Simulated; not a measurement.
## Phonon spectrum of ZnCdSe$_{2}$

Computed with DFT PBE, scalar-relativistic, plane waves, PAW. Plane waves to 420 eV; Γ-centred k mesh 6×6×4; fixed occupations. No spin polarisation. Phonons by linear response, acoustic sum rule imposed.

Relaxed structure:
```
Zn Cd Se
1.0
     4.20446    0.00000    0.00000
    -2.10223    3.64117    0.00000
     0.00000    0.00000    6.94556
Zn Cd Se
1 1 2
Direct
  0.00000 0.00000 0.00053
  0.66667 0.33333 0.49446
  0.66667 0.33333 0.10958
  0.00000 0.00000 0.64344
```

The cell was found from a structure generator's guess, not taken from experiment. The q mesh is coarse, so values between its points are rough. The run warned that its linear response isn't converged on this k mesh, so dielectric tensors, Born charges and infrared intensities are rough, and the frequencies may be too.

Force constants from linear response on a 2×2×1 q mesh.

(1) Is the structure dynamically stable on the q mesh?

(2) Give the frequencies (cm⁻¹) at the zone-boundary points of high symmetry (interpolated where a point lies off the q mesh).

## Answers

(1) Yes, on this mesh: no mode is imaginary. Between the mesh points the interpolation dips to 17i cm⁻¹.

(2)
```csv
point,q,frequencies
M,0.500 0.000 0.000,33 56 61 69 127 147 164 166 173 181 189 198
K,0.333 0.333 0.000,50 63 64 100 127 129 159 162 175 189 192 193
A,0.000 0.000 0.500,17i 17i 46 46 84 94 166 166 172 172 198 220
L,0.500 0.000 0.500,17 21 67 79 120 153 162 167 175 181 189 199
H,0.333 0.333 0.500,13i 57 78 104 114 138 157 170 173 183 193 197
```

Cost: the PBE phonon run behind this needed 13 min (wall time) on one thread of Intel Xeon at 2.7 GHz, with a peak memory of 1.8 GiB. The command was `dft run input.yaml --threads 1 --pin off --max-ram 2560MiB --backend cpu --events-out ev --progress --plain --runs-dir out`. The host was shared, so the time is rough. The program was a development build.
